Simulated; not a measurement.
# HRu20: the cost of one run

Program: an electronic-structure code. Level of theory: DFT PBE, scalar-relativistic, plane waves, PAW, and further levels as typed in the inputs. These are calculated values, not measurements.

### Step 1. The system as given

It takes space group P3m1 (No. 156, trigonal). The conventional cell has a = 5.412 Å, b = 5.412 Å, c = 24.564 Å, α = 90.00°, β = 90.00°, γ = 120.00°. Ru (site symmetry 3m) is surrounded by 9 Ru at 2.65 to 2.71 Å. Ru (site symmetry m) is surrounded by 9 Ru at 2.65 to 2.71 Å. Ru (site symmetry m) has 12 Ru at 2.65 to 2.71 Å as nearest neighbours. Around Ru (site symmetry 3m) lie 12 Ru at 2.65 to 2.71 Å. Only part of the 11 independent sites is listed.

Structure file:

```cif
data_structure
_symmetry_space_group_name_H-M 'P3m1'
_symmetry_Int_Tables_number 156
_cell_length_a 5.4120
_cell_length_b 5.4120
_cell_length_c 24.5640
_cell_angle_alpha 90.000
_cell_angle_beta 90.000
_cell_angle_gamma 120.000
_cell_volume 623.08
loop_
_atom_site_label
_atom_site_type_symbol
_atom_site_symmetry_multiplicity
_atom_site_Wyckoff_symbol
_atom_site_fract_x
_atom_site_fract_y
_atom_site_fract_z
_atom_site_occupancy
Ru1 Ru 1 b 0.33333 0.66667 0.32568 1
Ru2 Ru 3 d 0.83333 0.66667 0.32568 1
Ru3 Ru 3 d 0.50000 0.00000 0.41284 1
Ru4 Ru 1 a 0.00000 0.00000 0.41284 1
Ru5 Ru 1 b 0.33333 0.66667 0.50000 1
Ru6 Ru 3 d 0.83333 0.66667 0.50000 1
Ru7 Ru 3 d 0.50000 0.00000 0.58716 1
Ru8 Ru 1 a 0.00000 0.00000 0.58716 1
Ru9 Ru 1 b 0.33333 0.66667 0.67432 1
Ru10 Ru 3 d 0.83333 0.66667 0.67432 1
H1 H 1 a 0.00000 0.00000 0.71707 1
```

### Step 2. Relaxing the atoms: HRu20 slab, no spin

input.yaml reads:

```yaml
crystal:
  lattice:
    - [5.412, 0.0, 0.0]
    - [2.706, 4.6869294853, 0.0]
    - [0.0, 0.0, 24.564]
  atoms:
    - { symbol: Ru, position: [0.0, 0.0, 0.3256798567] }
    - { symbol: Ru, position: [0.5, 0.0, 0.3256798567] }
    - { symbol: Ru, position: [0.0, 0.5, 0.3256798567] }
    - { symbol: Ru, position: [0.5, 0.5, 0.3256798567] }
    - { symbol: Ru, position: [-0.1666666667, 0.3333333333, 0.4128399284] }
    - { symbol: Ru, position: [0.3333333333, 0.3333333333, 0.4128399284] }
    - { symbol: Ru, position: [-0.1666666667, 0.8333333333, 0.4128399284] }
    - { symbol: Ru, position: [0.3333333333, 0.8333333333, 0.4128399284] }
    - { symbol: Ru, position: [0.0, 0.0, 0.5] }
    - { symbol: Ru, position: [0.5, 0.0, 0.5] }
    - { symbol: Ru, position: [0.0, 0.5, 0.5] }
    - { symbol: Ru, position: [0.5, 0.5, 0.5] }
    - { symbol: Ru, position: [-0.1666666667, 0.3333333333, 0.5871600716] }
    - { symbol: Ru, position: [0.3333333333, 0.3333333333, 0.5871600716] }
    - { symbol: Ru, position: [-0.1666666667, 0.8333333333, 0.5871600716] }
    - { symbol: Ru, position: [0.3333333333, 0.8333333333, 0.5871600716] }
    - { symbol: Ru, position: [0.0, 0.0, 0.6743201433] }
    - { symbol: Ru, position: [0.5, 0.0, 0.6743201433] }
    - { symbol: Ru, position: [0.0, 0.5, 0.6743201433] }
    - { symbol: Ru, position: [0.5, 0.5, 0.6743201433] }
    - { symbol: H, position: [0.3333333333, 0.3333333333, 0.7170656245] }
scf:
  occupations: { method: gaussian, width: 0.1 }
output:
  forces: true
  write_density: true
  write_potential: true
  elf: true
  volumetric_format: npy
hamiltonian:
  xc: pbe
kpoints:
  mp_grid: { grid: [8, 8, 1] }
efield:
  axis: 3
  dipole_correction: true
relax:
  f_tol: 0.005
  max_steps: 80
  constraints: [{ sites: [0, 1, 2, 3, 4, 5, 6, 7, 8, 9, 10, 11] }]
  escape_saddle: false
```

Command:

```console
> dft run input.yaml --threads 4 --pin off --max-ram 12288MiB --backend cpu --events-out ev --progress --plain --runs-dir out
```

Q: Estimate wall time and peak memory on 4 threads of Arm Neoverse V2, shared host.

About 3.1 min, with a peak of 3.1 GiB.
